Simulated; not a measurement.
Computed with DFT PBE, scalar-relativistic, plane waves, PAW. Settings: cutoff 420 eV, Γ-centred meshes spaced at most about 0.3 Å⁻¹, and about 0.25 Å⁻¹ or finer for metals (2π included), Gaussian smearing. No spin polarisation in the final relaxations.

All energies are static (0 K, no zero-point motion). All come from trial cells, and lower structures may exist.

Question: Order these relaxed structures of Ag2F by energy, lowest first, with the energy over the lowest of them.
1.

```
Ag F
1.0
     2.86996   -3.67792    0.00000
     2.86996    3.67792    0.00000
     0.00000    0.00000    2.88256
Ag F
2 1
Cartesian
  1.4350 1.8390 1.4413
  1.4350 -1.8390 1.4413
  2.8700 0.0000 1.4413
```

2.

```
Ag F
1.0
     2.95803    0.00000    0.00000
    -1.47901    2.56173    0.00000
     0.00000    0.00000    6.84877
Ag F
2 1
Direct
  0.00000 0.00000 0.19218
  0.00000 0.00000 0.80782
  0.00000 0.00000 0.50000
```

Answer: 2 (0 meV/atom), 1 (195 meV/atom). Forms: 2 P6/mmm; 1 Cmmm. Counting F atoms around Ag (those within 1.25 times the shortest such distance or 1.15 times the sum of covalent radii): cell 2 has Ag 1; cell 1 has Ag 2.

In P6/mmm, Cmmm an odd number of electrons in the primitive cell allows no gap without spin; a larger cell or a magnetic state could open one. Cells relaxed within their symmetry can be saddle points. The part of the Crystallography Open Database at hand lists Ag2F in space group No. 164, which no cell shown has. Some types were kept out of the candidates beforehand, so the set may lack a known form.

Of two of the runs behind this (PBE cell relaxation; inputs of 3 atoms), the shorter needed 60 s of wall time and the longer 4.2 min, on one thread of Arm Neoverse V1 or Arm Neoverse V2. Launch command: `dft run input.yaml --threads 1 --pin off --max-ram 2048MiB --backend cpu --events-out ev --progress --plain --runs-dir out`. The hosts were shared with other jobs. The program was a development build.
